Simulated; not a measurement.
LiTlS2, ordered on the zincblende lattice (R3m) with 4 atoms a cell was relaxed with 5 functionals in a plane-wave code, cell and atoms free, the symmetry of the start kept (meshes: PBE 8×8×8, r2SCAN 6×6×6, PBEsol 6×6×6, LDA 6×6×6, HSE06 4×4×4). No spin polarisation. The prototype was imposed, so other structures may be more stable.

The PBE result:
```
Li Tl S
1.0
     2.05229    1.18489    6.73862
    -2.05229    1.18489    6.73862
     0.00000   -2.36978    6.73862
Li Tl S
1 1 2
Direct
  0.01001 0.01001 0.01001
  0.48926 0.48926 0.48926
  0.36864 0.36864 0.36864
  0.88209 0.88209 0.88209
```

The symmetry is R3m (No. 160, trigonal); a = 4.105 Å, c = 20.216 Å in the conventional setting, 24.58 Å³ an atom. Li is surrounded by 4 S at 2.42–2.59 Å; Tl is surrounded by 4 S at 2.44–2.66 Å; S is surrounded by 3 Li at 2.42 Å and 1 Tl at 2.44 Å; S is surrounded by 1 Li at 2.59 Å and 3 Tl at 2.66 Å.

Q: How does the cell change with r2SCAN?

A: a = 4.062 Å, c = 20.060 Å; the volume differs by -2.8 % from PBE's. Li has 4 S at 2.40–2.55 Å; Tl has 4 S at 2.41–2.63 Å; S has 3 Li at 2.40 Å and 1 Tl at 2.41 Å (further sites aren't listed).

Q: How does the cell change with PBEsol?

A: a = 4.039 Å, c = 19.809 Å; the volume differs by -5.1 % from PBE's. Li is surrounded by 4 S at 2.38–2.52 Å; Tl is surrounded by 4 S at 2.41–2.62 Å; S is surrounded by 3 Li at 2.38 Å and 1 Tl at 2.41 Å (further sites aren't listed).

Q: Held at the r2SCAN cell, what mean stress do LDA and PBE find, and does its sign point to their own minimum?

A: Yes. LDA -2.39 GPa, and its relaxed volume is -6.7 % from r2SCAN's; PBE +1.33 GPa, and its relaxed volume is +2.9 % from r2SCAN's. Compression counts positive, so a positive stress asks for a larger cell.

Wall times with 4 atoms in the input: LDA single point, 12 s; PBE band structure, 19 s; PBEsol relaxation, 21 s; LDA relaxation, 29 s; r2SCAN relaxation, 62 s; PBE relaxation, 84 s; HSE06 relaxation, 5.5 min. They ran on 2 threads (processor not recorded). Launch command: `dft run input.yaml --threads 2 --pin off --max-ram 2211MiB --backend cpu --events-out ev --progress --plain --runs-dir out`. This isn't a like-for-like benchmark. The program was a development build.
